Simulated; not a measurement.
As started on an O site next to an O vacancy in α-quartz SiO2, 71 atoms, charge 0

All numbers come from an electronic-structure code (PAW, plane waves, no spin–orbit coupling) at the single k point (¼, ¼, ¼) without its symmetry partners. The atoms were relaxed with PBEsol in a fixed cell; other functionals are single points on those atoms unless said otherwise. The valence top and gap of the host come from its small cell on a dense mesh, with the band extrema sought between the mesh points, lined up by the mean potential, PBEsol gap 5.72 eV, HSE06 gap 7.67 eV.

Cell: a = 9.902 Å, b = 9.902 Å, c = 10.886 Å, α = 90.00°, β = 90.00°, γ = 120.00°.

Nearest atoms after relaxation, from the placed atom (for vacancies from the middle of the vacant sites): Si at 2.27 Å, Si at 2.29 Å, O at 2.96 Å, O at 3.01 Å, O at 3.04 Å, O at 3.09 Å, O at 3.11 Å, O at 3.12 Å.

Chemical potentials μ are those of reference phases of the elements at zero temperature by the same functional (the usual solids, diamond for C, grey Sn, and the molecules H2, N2, O2, F2, Cl2, Br2 and S8).

| functional | E(defect) − E(host) − Σ nμ + q·E_VBM (eV) | monopole (eV) | alignment (eV) | formation energy at E_F = VBM (eV) | moment (μB) | wall time, shared host |
| --- | --- | --- | --- | --- | --- | --- |
| PBEsol | 11.88 | 0.00 | 0.00 | 11.88 | 1.0 | 24 s on NVIDIA H100 (relaxation) |
| HSE06 | 12.20 | 0.00 | 0.00 | 12.20 | 1.0 | 54 s on NVIDIA H100 |

HSE06 one-electron levels near the gap (the ten most localised at most), from the host's valence top:

```csv
level (eV),spin,filling,atoms sharing it,element of the atom with most weight
-0.21,down,1.00,30.3,spread
-0.05,up,1.00,28.8,spread
-0.04,down,1.00,28.9,spread
0.09,down,1.00,23.2,spread
1.62,up,1.00,7.4,As
1.77,down,1.00,7.5,As
2.14,up,1.00,3.9,As
2.37,down,1.00,3.6,As
2.71,up,1.00,2.2,As
5.19,down,0.00,2.5,As
```

All elements are taken at their own reference at once; growth conditions shift these energies, within the limits that competing phases set.

One k point and a cell of this size can leave errors of several tenths of an eV in such numbers.

The neutral defect is best read as an arsenic-centred radical. Arsenic sits at single-bond distance from two Si atoms, at 2.27 and 2.29 Å. With two such bonds and a lone pair, its five valence electrons leave one unpaired, which fits the moment of 1.0 μB. The filled spin-up level at 2.71 eV and the empty spin-down level at 5.19 eV are probably the two spin partners of one nonbonding As 4p orbital, split by exchange. The deeper filled pairs are spread over more atoms, which suggests Si–As bonding character, perhaps mixed with a Si–Si bond across the vacancy.

The large formation energy, 12.20 eV in HSE06, reflects the loss of strong, polar Si–O bonds at two oxygen sites, for which weaker and much less polar Si–As bonding compensates poorly. The half-filled orbital makes both electron capture and hole capture plausible, but the neutral state alone fixes no charge-transition level. Nor does it show whether arsenic and the vacancy bind, which would require the energies of the separate defects.
